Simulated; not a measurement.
**EuN in the WC-type structure**

Method: r²SCAN, scalar-relativistic; collinear spin; PAW, 500 eV, Γ-centred 12×12×12 mesh, 0.05 eV Gaussian smearing; PAW files: the program's generated set soft_2.

```cif
data_structure
_symmetry_space_group_name_H-M 'P 1'
_symmetry_Int_Tables_number 1
_cell_length_a 3.4376
_cell_length_b 3.4376
_cell_length_c 3.1326
_cell_angle_alpha 90.000
_cell_angle_beta 90.000
_cell_angle_gamma 120.000
_cell_volume 32.06
loop_
_atom_site_label
_atom_site_type_symbol
_atom_site_fract_x
_atom_site_fract_y
_atom_site_fract_z
_atom_site_occupancy
Eu1 Eu 0.00000 0.00000 0.00000 1
N1 N 0.66667 0.33333 0.50000 1
```

The start was a prototype's sites filled with these elements. The Crystallography Open Database lists the compound in space group Fm-3m (rock salt), so this is a trial structure.

Cell and atoms are those of this level's equilibrium.

```
Space group                                           : P-6m2 (No. 187)
Volume                                                : 16.03 Å³/atom
Bader charges                                         : Eu 1.60; N -1.60 e
f electrons (orthogonalised atomic orbitals)          : Eu 6.57
Formation energy from the elements (0 K, uncorrected) : -0.79 eV/atom
```

(1) Estimate the site spin moments at this level of theory (r²SCAN).

(2) Estimate the band gap at this level of theory (r²SCAN).

Answers:

(1) Eu 6.32; N -0.54 μB.

(2) zero (metallic).

Formal charges Eu³⁺, N³⁻ leave Eu³⁺ with an open 4f⁶ shell. Nothing in this functional splits the part-filled shell enough, so f states lie at the Fermi level.

Bader charges against formal ones: Eu +1.60 (+3), N −1.60 (−3). The cations give up 53 % of the formal charge; Bader charges stay under formal ones because the anions' density reaches into the cations' basins, the more so the higher the formal charge and the softer the anion.

Without a U the 4f levels of Eu lie too near the Fermi level, so their share of the states there, and what hangs on it, is overstated. Scalar-relativistic only: spin–orbit splittings of the heavy atoms' levels are missing. The run wasn't fully tested for a lower electronic state. Site moments are of spin, integrated over atomic spheres. For an f⁶ shell, the formal count of Eu here, Hund's rules give L = S = 3 and J = 0, a non-magnetic ion. Spin-polarised DFT, with or without U, favours a large spin moment instead, a known failure, so moments and magnetic energies here aren't predictions. The moments were started parallel, and the real magnetic order may be another.

Run time: the r2SCAN single point behind this (2 atoms in its input) needed 2.9 min on 2 threads of Arm Neoverse V2, with a peak memory of 1.8 GiB. Command: `dft run input.yaml --threads 2 --pin off --max-ram 2662MiB --backend cpu --events-out ev --progress --plain --runs-dir out`. The host was shared, and the program was a development build.
